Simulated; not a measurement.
input.yaml

```yaml
crystal:
  lattice:
    - [4.6859540033, 0.0, 0.0]
    - [0.0, 4.6859540033, 0.0]
    - [0.0, 0.0, 4.6859540033]
  atoms:
    - { symbol: Rb, position: [0.0, 0.0, 0.0] }
hamiltonian:
  xc: pbe
  pseudopotentials:
    kind: paw
    paw:
      Rb: "pseudopotentials/Rb.paw"
basis:
  ecutwfc: 420
  fft_grid_basis: typed
kpoints:
  mp_grid: { grid: [11, 11, 11], shift: [0, 0, 0] }
magnetization:
  spin_polarized: false
scf:
  occupations: { method: fermi_dirac, width: 0.1 }
output:
  stress: true
```

Terminal output

```
Engine: dft, x86_64-unknown-linux-gnu
Pseudopotentials: kind: paw
Pseudopotential: Rb, paw, valence charge 9, recommended cutoff 420 eV (normal) 
Functional definition: PBE
  parameter kappa = 0.804
  parameter beta = 0.06672455060314922
  exchange = pbe_x(kappa = kappa, mu = beta*pi^2/3)
  correlation = pbe_c(beta = beta)
Crystal: 1 atoms, lattice volume = 102.895 Å³
Basis set: ecut = 420 eV, 2007 PW (Γ)
Bands: 9, of which v1, the nominal top of the filled ones, is band 5 counted from 1 (4 counted from 0)
Symmetry: 48 space group operations
Space group: Pm-3m (ITA 221), of the structure as read, at distance tolerance 4.7e-5 Å
k-points: 56 of 1331
Non-local potential: Rb, projectors of the file, l = 0: 3, l = 1: 2, l = 2: 2
PAW form: soft (Blöchl's): semilocal exchange-correlation on the pseudo side does not see the compensation charge
PAW one-centre angular grid: Rb, 110 points (default); XC on 64 Gauss nodes
Initial density: superposition of atomic densities (neutral atoms: chi_scale 0, normalization atom), corrected by the library's trained network
Initial wavefunctions: pseudopotential atomic-orbital guess
Functional: x = pbe(κ = 0.804, μ = 0.2195149727645171), c = pbe(β = 0.06672455060314922)
SCF iter   1: F=—  HF=-3267.267957 eV  |F-HF|=—  |Δ(HF+E_count)|=         —  Δρ=4.60e-4  dr2=5.50e-4  ethr=1.77e-3  ⟨swp⟩=8.1  Hψ=4188  notcnv=0
SCF iter   2: F=—  HF=-3267.268406 eV  |F-HF|=—  |Δ(HF+E_count)|=   4.49e-4  Δρ=3.00e-4  dr2=2.76e-4  ethr=6.11e-6  ⟨swp⟩=2.3  Hψ=1212  notcnv=0
SCF iter   3: F=—  HF=-3267.268343 eV  |F-HF|=—  |Δ(HF+E_count)|=   6.33e-5  Δρ=7.76e-5  dr2=5.45e-6  ethr=3.06e-6  ⟨swp⟩=2.6  Hψ=770  notcnv=0
SCF iter   4: F=—  HF=-3267.268346 eV  |F-HF|=—  |Δ(HF+E_count)|=   3.67e-6  Δρ=8.28e-6  dr2=1.43e-7  ethr=6.06e-8  ⟨swp⟩=1.4  Hψ=569  notcnv=0
iter 5 did not close the SCF: its close was put off for the readings that it lacked (scf_convergence_deferred on its scf_iter line)
SCF iter   5: F=-3267.268346 eV  HF=-3267.268346 eV  |F-HF|=1.68e-11  |Δ(HF+E_count)|=   1.80e-8  Δρ=8.60e-7  dr2=2.11e-10  ethr=1.59e-9  ⟨swp⟩=1.7  Hψ=554  notcnv=0
SCF iter   6: F=-3267.268346 eV  HF=-3267.268346 eV  |F-HF|=6.37e-12  |Δ(HF+E_count)|=  1.81e-10  Δρ=9.16e-8  dr2=1.15e-11  ethr=2.34e-12  ⟨swp⟩=1.3  Hψ=1572  notcnv=0
SCF 1 converged in 6 iterations: F = -3267.268346 eV  dr2 = 1.15e-11
SCF converged after 6 iterations
Free energy (F): -3267.268346 eV
Harris-Foulkes:  -3267.268346 eV  (|F-HF|=6.37e-12)
Internal energy: -3267.238666 eV  (E = F + TS)
E sigma→0 (E₀):  -3267.253506 eV
Entropy (-TS):   -0.029681 eV (-29.681 meV/atom)
Fermi energy:    1.477059 eV
--- Per-component energies (eV) ---
  E_band       = -124.554342
  E_kinetic    = 190.519054
  E_local      = -745.496498  (includes V_loc(G=0)·N_el)
  E_nonlocal   = 173.590035
  E_hartree    = 214.372938
  E_xc         = -129.092031
  E_vxc        = -134.943033  (∫ρ·V_xc dr)
  E_paw        = -2618.019190  (= ΣΔE_a)
  E_vpaw       = -36.969684  (= ΣTr[D̂ρ^β])
  E_aug_tail   = -0.000001  (compensation charges beyond the density's cutoff)
  E_ewald      = -353.112973
  E_smearing   = -0.029681  (= −TS)
  E_closure    = 0.000000  (closes the sum)
  Σ components = -3267.268346   (vs F -3267.268346, Δ=0.00e0)
--- Stress (GPa, compression-positive) ---
       -0.071197      -0.000000       0.000000
       -0.000000      -0.071197       0.000000
        0.000000       0.000000      -0.071197
  P = ⅓ Tr σ = -0.0712 GPa (-0.712 kbar)
```

Timing: the PBE equation of state behind this needed 3.4 s (wall time) on one thread (processor not recorded). The program was a development build.
